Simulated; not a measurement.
**Ta, dhcp: geometry optimisation**

Theory: DFT, LDA (PW92), plane waves (420 eV) with PAW, scalar-relativistic. The PAW files were generated under PBE, with cores re-solved for the functional.

k-point mesh 12×12×4, Fermi-Dirac smearing 0.1 eV, no spin polarisation. Cell and atoms relax.

Starting structure:

```yaml
crystal:
  lattice:
    - [2.94513, 0.00000, 0.00000]
    - [-1.47256, 2.55056, 0.00000]
    - [0.00000, 0.00000, 9.61879]
  atoms:
    - { symbol: Ta, position: [0.00000, 0.00000, 0.00000] }
    - { symbol: Ta, position: [0.00000, 0.00000, 0.50000] }
    - { symbol: Ta, position: [0.33333, 0.66667, 0.25000] }
    - { symbol: Ta, position: [0.66667, 0.33333, 0.75000] }
```

Task: What cell does the relaxation end in?

Result: P6_3/mmc with a = 2.857 Å, c = 10.028 Å (c/a = 3.510); 17.72 Å³ per atom against 18.06 at the start (-1.9 %).

Task: How much energy does the relaxation gain?

Result: 18.0 meV per atom.

Run time: the run behind this (4 atoms in its input) took 12 s on 2 threads (processor not recorded). The program was a development build.
